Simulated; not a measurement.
Computed with DFT PBE, scalar-relativistic, plane waves, PAW. Cutoff 420 eV, Γ-centred meshes of about 0.25 Å⁻¹ or finer for metals and 0.3 Å⁻¹ for insulators (2π included), Gaussian smearing. No spin polarisation.

Temperature and zero-point effects are left out.

Compare these two cells of ZrMo₃C, each relaxed at this level.

1. Space group I4mm (No. 107), tetragonal, a = 4.408 Å, c = 7.716 Å. Zr is surrounded by 1 C at 2.23 Å, 12 Mo at 2.86–3.14 Å and 1 Mo at 3.46 Å; around Mo on a site of symmetry 2mm lie 2 C at 2.21 Å, 2 Mo at 2.75 Å, 4 Zr at 2.86–3.00 Å and 6 Mo at 3.12–3.13 Å; around Mo on a site of symmetry 4mm lie 1 C at 2.03 Å, 4 Mo at 2.75 Å, 4 Mo at 3.13 Å, 4 Zr at 3.14 Å and 1 Zr at 3.46 Å; C has 1 Mo at 2.03 Å, 4 Mo at 2.21 Å and 1 Zr at 2.23 Å.

2. Space group P4/nmm (No. 129), tetragonal, a = 3.262 Å, c = 14.022 Å. Zr is surrounded by 5 C at 2.31–2.32 Å, 4 Mo at 3.13 Å, 8 Zr at 3.24–3.26 Å and 1 Mo at 3.48 Å; around Mo on its first site lie 8 Mo at 2.73–2.84 Å and 6 Mo at 3.03–3.26 Å; Mo on its second site has 1 C at 2.07 Å, 4 Mo at 2.68 Å, 1 Mo at 3.03 Å, 4 Zr at 3.13 Å and 4 Mo at 3.26 Å; Mo on its third site has 4 Mo at 2.68 Å, 4 Mo at 2.84 Å, 5 Mo at 3.12–3.26 Å and 1 Zr at 3.48 Å; C is surrounded by 1 Mo at 2.07 Å and 5 Zr at 2.31–2.32 Å.

**Question.** Which would you expect to be lower, and how large is the difference?

**Answer.** Cell 2 is lower, by 274 meV/atom. Cell 1 has space group I4mm (No. 107), 15.0 Å³/atom and no gap on its mesh; cell 2 has space group P4/nmm (No. 129), 14.9 Å³/atom and no gap. Both come from trial cells of a structure search.

Trial moments fell under 0.15 μB along the way in I4mm and P4/nmm; another start might hold them. With atoms moved at random, cell 2 came back. Cell 1 had no clear such test and can be a saddle point.

Wall time of the runs, where recorded: PBE single point (2 runs, 5 to 10 atoms), 68 to 91 s each on one thread; PBE cell relaxation (2 runs, 5 to 10 atoms), 5.6 to 8 min each on one thread; PBE phonon run, 43 min on 3 threads. They ran on Intel Xeon at 2.5 GHz (Skylake/Cascade Lake). Launch command of the longest: `dft run input.yaml --threads 3 --pin off --max-ram 7680MiB --backend cpu --events-out ev --progress --plain --runs-dir out`. The times give a sense of scale, and aren't a controlled comparison. The hosts were shared, so the times are rough. The program was a development build.
